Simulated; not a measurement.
**An added Li started as a split pair with a Li atom in rocksalt LiF, 65 atoms, charge +1**

All numbers come from an electronic-structure code (PAW, plane waves, no spin–orbit coupling) at the single k point (¼, ¼, ¼) without its symmetry partners. The atoms were relaxed with PBEsol in a fixed cell; other functionals are single points on those atoms unless said otherwise. The valence top and gap of the host come from its small cell on a dense mesh, with the band extrema sought between the mesh points, lined up by the mean potential, PBEsol gap 9.05 eV, HSE06 gap 11.54 eV. The charge correction uses an assumed dielectric constant of 9.0.

Cell: a = 8.015 Å, b = 8.015 Å, c = 8.015 Å, α = 90.00°, β = 90.00°, γ = 90.00°.

Nearest atoms after relaxation, from the placed atom (for vacancies from the middle of the vacant sites): F at 1.83 Å, F at 1.83 Å, F at 1.83 Å, Li at 2.13 Å, F at 2.26 Å, F at 2.26 Å, F at 2.26 Å, Li at 2.58 Å.

Chemical potentials μ are those of reference phases of the elements at zero temperature by the same functional (the usual solids, diamond for C, grey Sn, and the molecules H2, N2, O2, F2, Cl2, Br2 and S8).

```
functional  E(defect) − E(host) − Σ nμ + q·E_VBM (eV)  monopole (eV)  alignment (eV)  formation energy at E_F = VBM (eV)  moment (μB)              wall time, shared host
    PBEsol                                      -4.41           0.28           -0.07                               -4.20  0 (no spin)  9.8 s on NVIDIA GB300 (relaxation)
     HSE06                                      -6.03           0.28           -0.06                               -5.81  0 (no spin)                10 s on NVIDIA GB300
```

**Question.** How does the monopole term follow by hand for this cubic cell?

**Answer.** q²·α·e²/(4πε₀)/(2εL) with the Madelung constant α = 2.837 and e²/4πε₀ = 14.40 eV·Å: 1 × 2.837 × 14.40 / (2 × 9.0 × 8.015) = 0.28 eV.

HSE06 one-electron levels near the gap (the ten most localised at most), from the host's valence top, not corrected for the charge's images:

```
level (eV)  spin  filling  atoms sharing it  element of the atom with most weight
      0.14  both     2.00              28.6                                spread
      0.14  both     2.00              28.6                                spread
```

All elements are taken at their own reference at once; growth conditions shift these energies, within the limits that competing phases set.

One k point and a cell of this size can leave errors of several tenths of an eV in such numbers.
